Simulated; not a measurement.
Two free-standing sheets computed with an electronic-structure code: PtSe2 (1T monolayer, relaxed with r2SCAN, a = 3.703 Å); TiTe2 (2H monolayer, relaxed with r2SCAN, a = 3.767 Å). Levels count from the vacuum; they are Kohn-Sham or hybrid levels of free sheets, without interface dipoles, strain from stacking or quasiparticle shifts. No magnetic order and no zero-point or thermal terms; whether a cell exists isn't addressed.

| level | PtSe2 valence top (eV) | PtSe2 conduction bottom (eV) | TiTe2 valence top (eV) | TiTe2 conduction bottom (eV) |
| --- | --- | --- | --- | --- |
| r2SCAN | -5.96 | -4.37 | -5.70 | -5.14 |
| HSE06 | -6.13 | -4.19 | -5.97 | -4.90 |
| HSE06+SOC | -5.91 | -4.16 | -5.79 | -4.88 |
| PBE0 | -6.46 | -3.90 | -6.31 | -4.57 |

Q: Work out the band offsets of the pair with HSE06+SOC.

A: Valence offset: -5.79 − (-5.91) = 0.12 eV, with TiTe2 on top. Conduction offset: |-4.16 − (-4.88)| = 0.72 eV, with TiTe2 lower.

Q: Which type of alignment is that, and where do carriers collect?

A: Type I: both edges of TiTe2 lie inside the gap of PtSe2, so electrons and holes collect in TiTe2. All levels in the table give this type.

Q: What is the lattice mismatch?

A: (3.767 − 3.703)/3.703 = +1.7 %, so a stack forms a moiré pattern or strains both layers.

Q: Do the edges of PtSe2 straddle the water redox levels at pH 0, −4.44 and −5.67 eV?

A: The conduction bottom, -4.16 eV, lies 0.28 eV above H⁺/H₂, and the valence top, -5.91 eV, 0.24 eV below O₂/H₂O: yes, before overpotentials and solvation.

Only the levels marked +SOC include spin-orbit coupling.

Where an edge lies off the special points, it is a point of the mesh or the k point where a search put PBE's edge or least direct gap, reused for the other functionals, whose own edges may lie a little apart.

The meshes of the hybrids are coarse, so their gaps aren't converged to the digits shown.

Run times: 14 timed runs behind this (inputs of 3 atoms) took 7.6 s to 1.9 min of wall time each (median 20 s), on 2 threads of AMD EPYC 7R13 (Zen 3), plus one NVIDIA H100 GPU for 10 of the runs. For example: PBE band structure (2 runs), 7.6 to 13 s each on 2 threads; PBE relaxation (2 runs), 7.6 to 20 s each on one NVIDIA H100 GPU, with 2 threads; r2SCAN single point (2 runs), 16 to 20 s each on 2 threads; HSE06 single point (2 runs), 30 to 66 s each on one NVIDIA H100 GPU, with 2 threads. Each time covers all that its run computed. The hosts were shared, and the program was a development build.
